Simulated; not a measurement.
Trial structure of TeO3, not yet relaxed:

Space group R32:H (No. 155). a = 5.956 Å, b = 5.956 Å, c = 7.375 Å, α = 90.00°, β = 90.00°, γ = 120.00°
| atom | site | symmetry | x | y | z |
| --- | --- | --- | --- | --- | --- |
| Te | 3a | 32 | 0.0000 | 0.0000 | 0.0000 |
| O | 9e | .2 | 0.3333 | 0.4417 | 0.1667 |

All numbers below come from DFT PBE, scalar-relativistic, plane waves, PAW. Cutoff 420 eV; k points 6×6×6 on the computed 4-atom cell (Γ-centred); Gaussian smearing, width 0.10 eV; no spin polarisation.

Energies over the elements count from the elements' standard structures at the same level (O₂ as a molecule), with no fitted energy shifts.

Question: Estimate its pressure, forces and energy as it stands.

Answer: The pressure is -20.0 GPa (the mean over three directions, positive in compression), the largest force is 1.78 eV/Å, and the energy is +1.22 eV/atom against the elements. The shortest distance is 2.32 Å.

Question: Is it a good guess?

Answer: A poor one: relaxing gains about 1.8 eV/atom (the start's value is from the coarse mesh, so the gain is rough) in 18 ionic steps and ends at −0.57 eV/atom on the finer mesh. The symmetry goes from R32 (No. 155) to Pm-3m (No. 221). The end has the ReO3 type. The volume per atom shrinks by 24.8 %, from 18.9 to 14.2 Å³. The shortest distance goes from 2.32 Å (O–O) to 1.92 Å (Te–O). Conventional cell: a = 3.844 Å. Te is surrounded by 6 O at 1.92 Å; O has 2 Te at 1.92 Å.

The last run used a 12×12×12 mesh for its 4-atom cell and Gaussian smearing of 0.10 eV. Spin–orbit coupling, which can matter for Te, is left out. The reference form of Te is held partly by dispersion forces, which this level lacks. The relaxation can't lower the symmetry of the start, and the grade says only how near the guess is to its own end. Symmetry constrained the relaxation, so the result can be a saddle point.

Wall-clock times with 4 atoms in the input, where recorded: PBE single point, 4.6 s; PBE cell relaxation (2 runs), 23 to 79 s each. They ran on one thread of Arm Neoverse V1. Launch command: `dft run input.yaml --threads 1 --pin off --max-ram 2048MiB --backend cpu --events-out ev --progress --plain --runs-dir out`. This isn't a like-for-like benchmark. The hosts were shared with other jobs. The program was a development build.
